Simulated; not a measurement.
The calculation used DFT PBE, scalar-relativistic, plane waves, PAW. Cutoff 420 eV, Γ-centred meshes of about 0.25 Å⁻¹ or finer for metals and 0.3 Å⁻¹ for insulators (2π included), Gaussian smearing. Collinear spin where magnetic atoms keep a moment.

Relaxed structures of GaO3, with energies over the first row. Coordination counts O atoms around Ga (those within 1.25 times the shortest such distance or 1.15 times the sum of covalent radii; a plus sign parts nearer from farther groups).

```json
{"#": "1", "form": "P2_1/m", "sites": "Ga 2e; O 2e, 2e, 2e", "V (Å³/atom)": "12.3", "coordination": "Ga 6", "ΔE (meV/atom)": "0", "moments": "ferromagnetic moments up to 0.5 μB"}
{"#": "2", "form": "Pmmn", "sites": "Ga 2b; O 2a, 2a, 2a", "V (Å³/atom)": "12.1", "coordination": "Ga 6", "ΔE (meV/atom)": "2", "moments": "ferromagnetic moments up to 0.5 μB"}
{"#": "3", "form": "C2/c", "sites": "Ga 4d; O 8f, 4e", "V (Å³/atom)": "12.3", "coordination": "Ga 2+4", "ΔE (meV/atom)": "123", "moments": "ferromagnetic moments up to 0.3 μB"}
```

A further structure, relaxed alike (no moments):

```cif
data_structure
_symmetry_space_group_name_H-M 'C2/m'
_symmetry_Int_Tables_number 12
_cell_length_a 4.0555
_cell_length_b 4.2195
_cell_length_c 4.7545
_cell_angle_alpha 90.000
_cell_angle_beta 99.782
_cell_angle_gamma 90.000
_cell_volume 80.18
loop_
_atom_site_label
_atom_site_type_symbol
_atom_site_symmetry_multiplicity
_atom_site_Wyckoff_symbol
_atom_site_fract_x
_atom_site_fract_y
_atom_site_fract_z
_atom_site_occupancy
Ga1 Ga 2 b 0.50000 0.00000 0.00000 1
O1 O 2 a 0.00000 0.00000 0.00000 1
O2 O 4 i 0.62890 0.00000 0.43259 1
```

Question: Where does it fall in the ranking, and at what energy?

Answer: It falls between rows 2 and 3, 111 meV/atom above row 1, with space group C2/m (No. 12) and 10.0 Å³/atom. Counting O atoms around Ga, this cell and row 1 both have Ga 6. This cell and row 1 both hold O–O pairs. Ga has 6 O at 2.03–2.11 Å; O on a site of symmetry 2/m has 4 Ga at 2.03–2.11 Å; around O on a site of symmetry m lie 1 O at 1.32 Å and 1 Ga at 2.03 Å.

For metals, differences of a few meV/atom aren't resolved. Weakly bound directions are ill-defined at this level, which has no dispersion term (P2_1/m, Pmmn), and this can change margins and order among such cells. In C2/m an odd number of electrons in the primitive cell allows no gap without spin; a larger cell or a magnetic state could open one. A magnetic state wasn't ruled out in cells without spin, among them C2/m. Another magnetic order may lie lower. Cells relaxed within their symmetry can be saddle points.

Wall times, where recorded: PBE single point (2 runs, 4 atoms), 7.8 to 8.1 s each on one thread; PBE cell relaxation (4 runs, 4 to 8 atoms), 95 s to 30 min each on one thread; PBE phonon run, 14 min on 3 threads. They ran on Intel Xeon at 2.7 GHz. Launch command of the longest: `dft run input.yaml --threads 1 --pin off --max-ram 2560MiB --backend cpu --events-out ev --progress --plain --runs-dir out`. Each time covers all that its run computed. The hosts were shared, and the program was a development build.
